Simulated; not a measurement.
AlP:

```
Al P
1.0
     0.00000    2.82125    2.82125
     2.82125    0.00000    2.82125
     2.82125    2.82125    0.00000
Al P
1 1
Direct
  0.50000 0.50000 0.50000
  0.00000 0.00000 0.00000
```

The cell was built by a generator and needn't be a form met in nature.

* Program: an electronic-structure code
* Task: relaxation of cell and atoms
* Functional: HSE03
* Potentials or basis: built-in PAW
* Cutoff: 420 eV (not typed: the program's choice for these potentials)
* k mesh: 4 × 4 × 4
* Occupations: fermi-dirac, width 0.05 eV
* Spin: no spin polarisation

At the start: volume 22.46 Å³/atom.

Q: Where does the relaxation end?

A: It ends after 6 steps and the volume is 16.12 Å³/atom (-28.2 %); space group Fm-3m (No. 225, to 0.05 Å).

Step by step:
| step | energy change (eV) | largest force (eV/Å) | volume (Å³) |
| --- | --- | --- | --- |
| 1 | 0.0000 | 0.0000 | 44.91 |
| 2 | -0.6487 | 0.0000 | 38.66 |
| 3 | -0.9721 | 0.0000 | 33.01 |
| 4 | -0.9778 | 0.0000 | 31.97 |
| 5 | -0.9786 | 0.0000 | 32.24 |
| 6 | -0.9778 | 0.0000 | 32.24 |

Final structure:
```xyz
2
Lattice="0.0000 2.5261 2.5261 2.5261 0.0000 2.5261 2.5261 2.5261 0.0000" Properties=species:S:1:pos:R:3 pbc="T T T"
Al    2.5261    2.5261    2.5261
P     0.0000    0.0000    0.0000
```

Caveat: the k mesh is coarse (spacing up to 0.48 Å⁻¹), so the values aren't converged, least of all with exact exchange; the volume moved by over 15 %; the plane-wave basis is chosen anew once the cell has moved, so the energies of steps on either side of that aren't comparable; the PAW data sets come from PBE, with cores solved anew for the run's functional, which leaves a small shift of forces and pressure.

Cost: a run of the HSE03 cell relaxation behind this (2 atoms in its input) took 19 s (wall time) on 2 threads of AMD EPYC 7R32 (Zen 2), with a peak memory of 0.6 GiB. Launch command: `dft run input.yaml --threads 2 --pin off --max-ram 5632MiB --backend cpu --events-out ev --progress --plain --runs-dir out`. The host was shared, so the time is rough. The program was a development build.
